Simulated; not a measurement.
Structure relaxation of BaC

Theory: DFT PBE, scalar-relativistic, plane waves, PAW. Cutoff 420 eV, Γ-centred k mesh, Gaussian smearing, collinear spin, first started from parallel moments.

The start puts BaC on the zinc blende structure type (F-43m, No. 216), with Ba in place of Zn, C in place of S, at a guessed volume.

```
CELL_PARAMETERS angstrom
0.00000 2.93415 2.93415
2.93415 0.00000 2.93415
2.93415 2.93415 0.00000
ATOMIC_POSITIONS crystal
Ba 0.00000 0.00000 0.00000
C 0.75000 0.75000 0.75000
```

Steps on the 6×6×6 mesh (2 atoms). 7 of 7 steps are shown, and the free energy counts from the last. Trial steps that were taken back and renewals of the plane-wave basis can be among the rows.

```tsv
step	ΔF (meV/atom)	V (Å³/atom)	P (GPa)
1	248.3	25.26	11.67
2	61.3	29.14	4.42
3	16.0	32.13	0.84
4	14.1	32.92	0.11
5	1.2	32.92	0.54
6	0.3	33.54	0.06
7	0.0	33.54	0.07
```

A final relaxation ran on a 16×16×16 mesh. The relaxed crystal, F-43m (No. 216):

```cif
data_structure
_symmetry_space_group_name_H-M 'F-43m'
_symmetry_Int_Tables_number 216
_cell_length_a 6.4498
_cell_length_b 6.4498
_cell_length_c 6.4498
_cell_angle_alpha 90.000
_cell_angle_beta 90.000
_cell_angle_gamma 90.000
_cell_volume 268.31
loop_
_atom_site_label
_atom_site_type_symbol
_atom_site_symmetry_multiplicity
_atom_site_Wyckoff_symbol
_atom_site_fract_x
_atom_site_fract_y
_atom_site_fract_z
_atom_site_occupancy
Ba1 Ba 4 a 0.00000 0.00000 0.00000 1
C1 C 4 c 0.25000 0.25000 0.25000 1
```

| Item | Value |
| --- | --- |
| Volume per atom | 33.54 Å³ |
| Density | 3.70 g/cm³ |
| Energy over the elements | 1.52 eV/atom |
| Gap on the 16×16×16 mesh | 0 eV (a metal) |
| Net moment per atom | 1.00 μB |
| Largest site moment | 1.49 μB |

Energies over the elements count from the elements' standard structures at the same level, with no empirical corrections.

The final run used a 16×16×16 mesh on its 2-atom cell and 0.10 eV smearing. For metals, differences of a few meV/atom aren't resolved.

A later test with randomly moved atoms came back to it.

Cost: 5 runs of about 5.9 core-minutes in all, on Intel Xeon 6975P-C (Granite Rapids) (shared hosts).